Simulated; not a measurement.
# Al3Ru2: computed properties

The calculation used DFT PBE, scalar-relativistic, plane waves, PAW.

Plane waves to 420 eV, a k mesh through Γ of 14×14×14 on the computed 5-atom cell and Gaussian smearing (0.10 eV); no spin polarisation.

The structure is relaxed at this level of theory with its symmetry kept, and needn't be the ground state of this composition.

Space group I4/mmm (No. 139), tetragonal, a = 3.100 Å, c = 14.369 Å. Al on a site of symmetry 4mm is surrounded by 4 Ru at 2.53 Å, 5 Al at 2.72–2.79 Å, 1 Ru at 2.88 Å and 4 Al at 3.10 Å; Al on a site of symmetry 4/mmm is surrounded by 8 Ru at 2.67 Å, 2 Al at 2.79 Å and 4 Al at 3.10 Å; Ru is surrounded by 8 Al at 2.53–2.67 Å, 1 Al at 2.88 Å and 5 Ru at 3.04–3.10 Å.

| Property | Result |
| --- | --- |
| Volume per atom | 13.81 Å³ |
| Formation energy from the elements' standard states (uncorrected) | -0.679 eV/atom |
| Kohn–Sham band gap | none (metal) |
| Density of states at the Fermi level | 1.3 states/eV per cell |
| Orbital (Löwdin) character within 0.5 eV of the Fermi level | Ru 4d 65 %, Al 3p 25 % |
| Bulk modulus | 177 GPa |
| Its pressure derivative | 4.5 |
| Bader charge by site (e) | Al (2 in the cell) 1.69, Al (1 in the cell) 1.75, Ru (2 in the cell) -2.57 |

The cell was found from a proposed guess, not taken from experiment. Löwdin shares on free-atom orbitals overweight diffuse shells.

Wall time of the runs with 5 atoms in the input, where recorded: PBE cell relaxation (2 runs), 19 to 99 s each; PBE single point, 1.9 min. They ran on one thread of Intel Xeon Platinum 8488C (Sapphire Rapids). The times give a sense of scale, and aren't a controlled comparison. The hosts were shared, and the program was a development build.
